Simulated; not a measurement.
input.yaml

```yaml
crystal:
  lattice:
    - [0.0, 1.7858176506, 1.7858176506]
    - [1.7858176506, 0.0, 1.7858176506]
    - [1.7858176506, 1.7858176506, 0.0]
  atoms:
    - { symbol: C, position: [0.5, 0.5, 0.5] }
    - { symbol: C, position: [0.75, 0.75, 0.75] }
hamiltonian:
  xc: pbe
  pseudopotentials:
    kind: paw
    paw:
      C: "pseudopotentials/C.paw"
basis:
  ecutwfc: 420
  fft_grid_basis: typed
kpoints:
  mp_grid: { grid: [14, 14, 14], shift: [0, 0, 0] }
magnetization:
  spin_polarized: false
scf:
  occupations: { method: fermi_dirac, width: 0.05 }
```

and its output:

```
Engine: dft, x86_64-unknown-linux-gnu
Pseudopotentials: kind: paw
Pseudopotential: C, paw, valence charge 4, recommended cutoff 420 eV (normal) 
Functional definition: PBE
  parameter kappa = 0.804
  parameter beta = 0.06672455060314922
  exchange = pbe_x(kappa = kappa, mu = beta*pi^2/3)
  correlation = pbe_c(beta = beta)
Crystal: 2 atoms, lattice volume = 11.390 Å³
Basis set: ecut = 420 eV, 229 PW (Γ)
Bands: 8, of which v1, the nominal top of the filled ones, is band 4 counted from 1 (3 counted from 0)
Symmetry: 48 space group operations
Space group: Fd-3m (ITA 227), of the structure as read, at distance tolerance 2.2e-5 Å
k-points: 104 of 2744
Non-local potential: C, projectors of the file, l = 0: 2, l = 1: 2, l = 2: 1
PAW form: soft (Blöchl's): semilocal exchange-correlation on the pseudo side does not see the compensation charge
PAW one-centre angular grid: C, 110 points (default); XC on 64 Gauss nodes
Initial density: superposition of atomic densities (neutral atoms: chi_scale 0, normalization atom), corrected by the library's trained network
Initial wavefunctions: pseudopotential atomic-orbital guess
Functional: x = pbe(κ = 0.804, μ = 0.2195149727645171), c = pbe(β = 0.06672455060314922)
SCF iter   1: F=—  HF=-501.615618 eV  |F-HF|=—  |Δ(HF+E_count)|=         —  Δρ=1.79e-3  dr2=1.07e-4  ethr=1.77e-3  ⟨swp⟩=4.6  Hψ=5368  notcnv=0
SCF iter   2: F=—  HF=-501.615732 eV  |F-HF|=—  |Δ(HF+E_count)|=   1.14e-4  Δρ=9.17e-4  dr2=2.87e-5  ethr=1.34e-6  ⟨swp⟩=2.1  Hψ=2029  notcnv=0
SCF iter   3: F=—  HF=-501.615780 eV  |F-HF|=—  |Δ(HF+E_count)|=   4.80e-5  Δρ=1.37e-4  dr2=1.36e-6  ethr=3.58e-7  ⟨swp⟩=2.1  Hψ=1231  notcnv=0
SCF iter   4: F=—  HF=-501.615779 eV  |F-HF|=—  |Δ(HF+E_count)|=   4.71e-7  Δρ=5.89e-5  dr2=2.11e-7  ethr=1.70e-8  ⟨swp⟩=1.8  Hψ=1054  notcnv=0
iter 5 did not close the SCF: its close was put off for the readings that it lacked (scf_convergence_deferred on its scf_iter line)
SCF iter   5: F=-501.615779 eV  HF=-501.615779 eV  |F-HF|=2.78e-10  |Δ(HF+E_count)|=   6.80e-9  Δρ=1.99e-6  dr2=1.46e-10  ethr=2.63e-9  ⟨swp⟩=2.5  Hψ=1259  notcnv=0
SCF iter   6: F=-501.615779 eV  HF=-501.615779 eV  |F-HF|=6.31e-12  |Δ(HF+E_count)|=  4.76e-10  Δρ=2.38e-7  dr2=1.93e-12  ethr=1.82e-12  ⟨swp⟩=1.0  Hψ=2405  notcnv=0
SCF 1 converged in 6 iterations: F = -501.615779 eV  dr2 = 1.93e-12
SCF converged after 6 iterations
Free energy (F): -501.615779 eV
Harris-Foulkes:  -501.615779 eV  (|F-HF|=6.31e-12)
Internal energy: -501.615779 eV  (E = F + TS)
E sigma→0 (E₀):  -501.615779 eV
Fermi energy:    15.287981 eV
--- Per-component energies (eV) ---
  E_band       = 34.315800
  E_kinetic    = 184.252123
  E_local      = -122.700315  (includes V_loc(G=0)·N_el)
  E_nonlocal   = 53.267349
  E_hartree    = 26.826022
  E_xc         = -97.357676
  E_vxc        = -120.860216  (∫ρ·V_xc dr)
  E_paw        = -198.418855  (= ΣΔE_a)
  E_vpaw       = -13.295205  (= ΣTr[D̂ρ^β])
  E_aug_tail   = 0.000018  (compensation charges beyond the density's cutoff)
  E_ewald      = -347.484446
  E_smearing   = -0.000000  (= −TS)
  E_closure    = 0.000000  (closes the sum)
  Σ components = -501.615779   (vs F -501.615779, Δ=0.00e0)
```

Launched by

```sh
dft run input.yaml --threads 1 --pin off --max-ram 3584MiB --backend cpu --events-out ev --progress --plain --runs-dir out
```

On 1 thread of Intel(R) Xeon(R) Platinum 8259CL CPU @ 2.50GHz (Skylake/Cascade Lake) (shared host) this took about 1.2 s of wall time and 1.1 s of CPU time.
